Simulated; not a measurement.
An input:

```yaml
crystal:
  lattice:
    - [0.0, 2.861781185, 2.861781185]
    - [2.861781185, 0.0, 2.861781185]
    - [2.861781185, 2.861781185, 0.0]
  atoms:
    - { symbol: Zn, position: [0.125, 0.125, 0.125] }
    - { symbol: Zn, position: [0.875, 0.875, 0.875] }
hamiltonian:
  xc: rpbe
  pseudopotentials:
    kind: paw
    paw:
      Zn: "pseudopotentials/Zn.paw"
basis:
  ecutwfc: 420
  fft_grid_basis: typed
kpoints:
  mp_grid: { grid: [10, 10, 10], shift: [0, 0, 0] }
magnetization:
  spin_polarized: false
scf:
  occupations: { method: fermi_dirac, width: 0.1 }
  lower_state_search: "off"
output:
  stress: true
  write_density: true
  write_potential: true
  elf: true
  volumetric_format: npy
```

Terminal output

```
Engine: dft, x86_64-unknown-linux-gnu
Pseudopotentials: kind: paw
Pseudopotential: Zn, paw, valence charge 12, recommended cutoff 420 eV (normal) 
Functional definition: RPBE
  parameter kappa = 0.804
  parameter beta = 0.06672455060314922
  exchange = rpbe_x(kappa = kappa, mu = beta*pi^2/3)
  correlation = pbe_c(beta = beta)
Crystal: 2 atoms, lattice volume = 46.875 Å³
Basis set: ecut = 420 eV, 941 PW (Γ)
Bands: 16, of which v1, the nominal top of the filled ones, is band 12 counted from 1 (11 counted from 0)
Symmetry: 48 space group operations
Space group: Fd-3m (ITA 227), of the structure as read, at distance tolerance 3.6e-5 Å
k-points: 47 of 1000
Non-local potential: Zn, projectors of the file, l = 0: 2, l = 1: 2, l = 2: 3, l = 3: 1
PAW form: soft (Blöchl's): semilocal exchange-correlation on the pseudo side does not see the compensation charge
PAW frozen core: Zn, regenerated for the run's functional, and the local potential with it (the file was generated under x = pbe(κ = 0.804, μ = 0.2195149727645171), c = pbe(β = 0.06672455060314922))
PAW one-centre angular grid: Zn, 590 points (default); XC on 64 Gauss nodes
Initial density: superposition of atomic densities (neutral atoms: chi_scale 0, normalization atom), corrected by the library's trained network
Initial wavefunctions: pseudopotential atomic-orbital guess
Functional: x = rpbe, c = pbe(β = 0.06672455060314922)
SCF iter   1: F=—  HF=-6648.019457 eV  |F-HF|=—  |Δ(HF+E_count)|=         —  Δρ=6.09e-3  dr2=8.63e-3  ethr=1.77e-3  ⟨swp⟩=5.6  Hψ=3663  notcnv=0
SCF iter   2: F=—  HF=-6648.034797 eV  |F-HF|=—  |Δ(HF+E_count)|=   1.53e-2  Δρ=1.20e-2  dr2=3.68e-2  ethr=3.59e-5  ⟨swp⟩=2.0  Hψ=1876  notcnv=0  defer=4
SCF iter   3: F=—  HF=-6648.016735 eV  |F-HF|=—  |Δ(HF+E_count)|=   1.81e-2  Δρ=8.06e-4  dr2=1.75e-4  ethr=3.59e-5  ⟨swp⟩=2.0  Hψ=1496  notcnv=0  defer=4
SCF iter   4: F=—  HF=-6648.016732 eV  |F-HF|=—  |Δ(HF+E_count)|=   2.98e-6  Δρ=5.07e-4  dr2=7.20e-5  ethr=7.29e-7  ⟨swp⟩=1.0  Hψ=1065  notcnv=0  defer=1
SCF iter   5: F=—  HF=-6648.016719 eV  |F-HF|=—  |Δ(HF+E_count)|=   1.31e-5  Δρ=1.79e-4  dr2=7.90e-6  ethr=3.00e-7  ⟨swp⟩=2.0  Hψ=1308  notcnv=0  defer=2
SCF iter   6: F=—  HF=-6648.016716 eV  |F-HF|=—  |Δ(HF+E_count)|=   2.08e-6  Δρ=5.03e-5  dr2=6.25e-7  ethr=3.29e-8  ⟨swp⟩=2.8  Hψ=1298  notcnv=0  defer=2
SCF iter   7: F=-6648.016716 eV  HF=-6648.016716 eV  |F-HF|=2.52e-9  |Δ(HF+E_count)|=   1.59e-7  Δρ=4.21e-6  dr2=4.16e-9  ethr=4.17e-10  ⟨swp⟩=8.4  Hψ=5030  notcnv=0
SCF 1 converged in 7 iterations: F = -6648.016716 eV  dr2 = 4.16e-9
SCF converged after 7 iterations
Free energy (F): -6648.016716 eV
Harris-Foulkes:  -6648.016716 eV  (|F-HF|=2.52e-9)
Internal energy: -6647.984381 eV  (E = F + TS)
E sigma→0 (E₀):  -6648.000549 eV
Entropy (-TS):   -0.032336 eV (-16.168 meV/atom)
Fermi energy:    5.771292 eV
--- Per-component energies (eV) ---
  E_band       = -19.130414
  E_kinetic    = 259.948180
  E_local      = -3869.353763  (includes V_loc(G=0)·N_el)
  E_nonlocal   = 1220.248648
  E_hartree    = 1626.036423
  E_xc         = -274.483919
  E_vxc        = -101.618422  (∫ρ·V_xc dr)
  E_paw        = -3658.686247  (= ΣΔE_a)
  E_vpaw       = -780.423370  (= ΣTr[D̂ρ^β])
  E_aug_tail   = -0.000731  (compensation charges beyond the density's cutoff)
  E_ewald      = -1951.544982
  E_core_change = -0.147990  (= ΣΔE_core)
  E_smearing   = -0.032336  (= −TS)
  E_closure    = -0.000000  (closes the sum)
  Σ components = -6648.016716   (vs F -6648.016716, Δ=0.00e0)
--- Stress (GPa, compression-positive) ---
        3.409212      -0.000000       0.000000
        0.000000       3.409212       0.000000
        0.000000       0.000000       3.409212
  P = ⅓ Tr σ = 3.4092 GPa (34.092 kbar)
--- Band table (eV; the first three rows and the last of 47) ---
  k-point 0: bands = ["-1.9789", "-1.8235", "-1.8235", "-1.8235", "-1.7813", "-1.7813", "-1.1826", "-1.1826", "-1.1826", "-0.9634", "-0.9634", "11.2099", "11.2099", "11.2099", "12.6630", "12.6630"]
  k-point 1: bands = ["-1.8735", "-1.8513", "-1.8513", "-1.8174", "-1.7423", "-1.7423", "-1.1882", "-1.1882", "-1.1657", "-0.9603", "-0.9603", "9.5696", "10.8049", "10.8049", "12.6586", "13.1369"]
  k-point 2: bands = ["-1.8736", "-1.8736", "-1.8241", "-1.6949", "-1.6949", "-1.6256", "-1.1954", "-1.1954", "-1.0186", "-0.9555", "-0.9555", "7.3796", "10.1941", "10.1941", "12.2826", "13.7345"]
  k-point 46: bands = ["-1.9411", "-1.9411", "-1.6804", "-1.6804", "-1.4342", "-1.4342", "-1.3335", "-1.3335", "-0.8747", "-0.8747", "2.8819", "2.8819", "5.7858", "5.7858", "13.2505", "13.2505"]
```

The RPBE equation of state behind this (2 atoms in its input) took 1.6 s (wall time) on 2 threads of Intel Xeon Platinum 8375C (Ice Lake). The host was shared, and the program was a development build.
